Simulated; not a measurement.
This trial cell of In6O was written down by chemical analogy (P4/mmm, No. 123). Its size is a guess.

```cif
data_structure
_symmetry_space_group_name_H-M 'P4/mmm'
_symmetry_Int_Tables_number 123
_cell_length_a 3.3200
_cell_length_b 3.3200
_cell_length_c 14.0500
_cell_angle_alpha 90.000
_cell_angle_beta 90.000
_cell_angle_gamma 90.000
_cell_volume 154.86
loop_
_atom_site_label
_atom_site_type_symbol
_atom_site_symmetry_multiplicity
_atom_site_Wyckoff_symbol
_atom_site_fract_x
_atom_site_fract_y
_atom_site_fract_z
_atom_site_occupancy
In1 In 2 h 0.50000 0.50000 0.83330 1
In2 In 1 a 0.00000 0.00000 0.00000 1
In3 In 2 g 0.00000 0.00000 0.33330 1
In4 In 1 d 0.50000 0.50000 0.50000 1
O1 O 1 c 0.50000 0.50000 0.00000 1
```

Method: DFT PBE, scalar-relativistic, plane waves, PAW. Cutoff 420 eV, Gaussian smearing, Γ-centred meshes. Cell and atoms relax first on a coarse mesh, the cell is then made exact in the group found at 0.06 to 0.08 Å, and last on a converged mesh; the steps can't lower the symmetry of their start. No spin polarisation.

A guess keeps its type if space group and coordination stay and the shape of the cell changes little (axis ratios within about 15 %, angles within 6°); the volume may change.

**Question.** Does it keep its structure type, or change into something else?

**Answer.** It keeps its type. The symmetry stays P4/mmm (No. 123). The volume per atom grows by 10.9 %, from 22.1 to 24.5 Å³. The shortest distance goes from 2.34 Å (In–O) to 2.36 Å (In–O). The ratio c/a of the conventional cell changes by a factor of 1.08. Counting neighbours within 15 % of an atom's shortest distance, the start has In 1/4/12, O 6 and the end In 1/4/12, O 6.

The last run used a 10×10×2 mesh (in the run's order of axes) for its 7-atom cell and Gaussian smearing of 0.10 eV. Symmetry constrained the relaxation, so the result can be a saddle point. Another cell of the same search, in Cm, lies 129 meV/atom lower, so this cell isn't the stable form at this level.

In counts of neighbours, a slash parts the counts of unlike sites.

Wall times with 7 atoms in the input, where recorded: PBE single point (2 runs), 8.7 to 8.8 s each on one thread; PBE cell relaxation (3 runs), 26 s to 6.8 min each on 1 to 4 threads. They ran on Arm Neoverse V2 or Intel Xeon 6975P-C (Granite Rapids). Launch command of the longest: `dft run input.yaml --threads 4 --pin off --max-ram 10240MiB --backend cpu --events-out ev --progress --plain --runs-dir out`. This isn't a like-for-like benchmark. The hosts were shared, so the times are rough. The program was a development build.
